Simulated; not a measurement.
Method: DFT PBE, scalar-relativistic, plane waves, PAW. All cells share a 420 eV cutoff and Γ-centred k meshes spaced at most about 0.3 Å⁻¹ (about 0.25 or finer for metals, 2π included). Spin is collinear.

These are static total energies at zero pressure.

Two forms of Al4CoNi3 were relaxed alike.

A. (parallel moments up to 0.3 μB) Space group P4/mmm (No. 123), tetragonal, a = 2.877 Å, c = 11.590 Å. Al on its first site has 4 Co at 2.48 Å, 4 Ni at 2.50 Å and 6 Al at 2.83–2.92 Å; Al on its second site is surrounded by 8 Ni at 2.50–2.51 Å and 6 Al at 2.88–2.92 Å; around Ni on a site of symmetry 4mm lie 8 Al at 2.50–2.51 Å, 1 Co at 2.87 Å and 5 Ni at 2.88–2.92 Å; around Ni on a site of symmetry 4/mmm lie 8 Al at 2.50 Å and 6 Ni at 2.88–2.92 Å; Co has 8 Al at 2.48 Å, 2 Ni at 2.87 Å and 4 Co at 2.88 Å.

B. (parallel moments up to 0.7 μB) Space group P4/mmm (No. 123), tetragonal, a = 5.756 Å, c = 2.901 Å. Al is surrounded by 2 Co at 2.49 Å, 6 Ni at 2.50–2.51 Å and 6 Al at 2.86–2.90 Å; Ni on a site of symmetry mmm has 8 Al at 2.50 Å, 2 Co at 2.88 Å and 4 Ni at 2.88–2.90 Å; Ni on a site of symmetry 4/mmm has 8 Al at 2.51 Å and 6 Ni at 2.88–2.90 Å; Co is surrounded by 8 Al at 2.49 Å, 4 Ni at 2.88 Å and 2 Co at 2.90 Å.

Problem. Which would you expect to be lower, and how large is the difference?

Solution. They are level within the accuracy (3 meV/atom apart, with A the lower in these runs). A has space group P4/mmm (No. 123), 12.0 Å³/atom and no gap on its mesh; B has space group P4/mmm (No. 123), 12.0 Å³/atom and no gap. Both come from invented guesses.

For metals, differences of a few meV/atom aren't resolved. The magnetic state reached may not be the lowest. Cells relaxed within their symmetry can be saddle points. Some structure types and database cells were kept out of the candidates from the start, so a known form may be missing.
